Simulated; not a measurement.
## Sn started on a P site in zincblende GaP, 64 atoms, charge −1

All numbers come from an electronic-structure code (PAW, plane waves, no spin–orbit coupling) at the single k point (¼, ¼, ¼) without its symmetry partners. The atoms were relaxed with PBEsol in a fixed cell; other functionals are single points on those atoms unless said otherwise. The valence top and gap of the host come from its small cell on a dense mesh, with the band extrema sought between the mesh points, lined up by the mean potential, PBEsol gap 1.45 eV, HSE06 gap 2.24 eV. The charge correction uses an assumed dielectric constant of 11.1.

Cell: a = 10.877 Å, b = 10.877 Å, c = 10.877 Å, α = 90.00°, β = 90.00°, γ = 90.00°.

Nearest atoms after relaxation, from the placed atom (for vacancies from the middle of the vacant sites): Ga at 2.49 Å, Ga at 2.49 Å, Ga at 2.49 Å, Ga at 2.49 Å.

Chemical potentials μ are those of reference phases of the elements at zero temperature by the same functional (the usual solids, diamond for C, grey Sn, and the molecules H2, N2, O2, F2, Cl2, Br2 and S8).

```csv
functional,E(defect) − E(host) − Σ nμ + q·E_VBM (eV),monopole (eV),alignment (eV),formation energy at E_F = VBM (eV),moment (μB),"wall time, shared host"
PBEsol,2.70,0.17,-0.07,2.80,0 (no spin),4.4 s on NVIDIA GB200 (relaxation)
```

Q: Estimate the formation energy and moment that HSE06 gives on these atoms.

A: 3.67 eV at E_F = VBM (3.56 eV before the monopole term 0.17 eV and the alignment -0.06 eV), moment 0 (no spin).

Q: How does the monopole term follow by hand for this cubic cell?

A: q²·α·e²/(4πε₀)/(2εL) with the Madelung constant α = 2.837 and e²/4πε₀ = 14.40 eV·Å: 1 × 2.837 × 14.40 / (2 × 11.1 × 10.877) = 0.17 eV.

HSE06 one-electron levels near the gap (the ten most localised at most), from the host's valence top, not corrected for the charge's images:

```
level (eV)  spin  filling  atoms sharing it  element of the atom with most weight
     -0.21  both     2.00               9.2                                    Sn
      0.29  both     2.00              14.0                                    Sn
      0.29  both     2.00              14.0                                    Sn
```

All elements are taken at their own reference at once; growth conditions shift these energies, within the limits that competing phases set.

One k point and a cell of this size can leave errors of several tenths of an eV in such numbers.
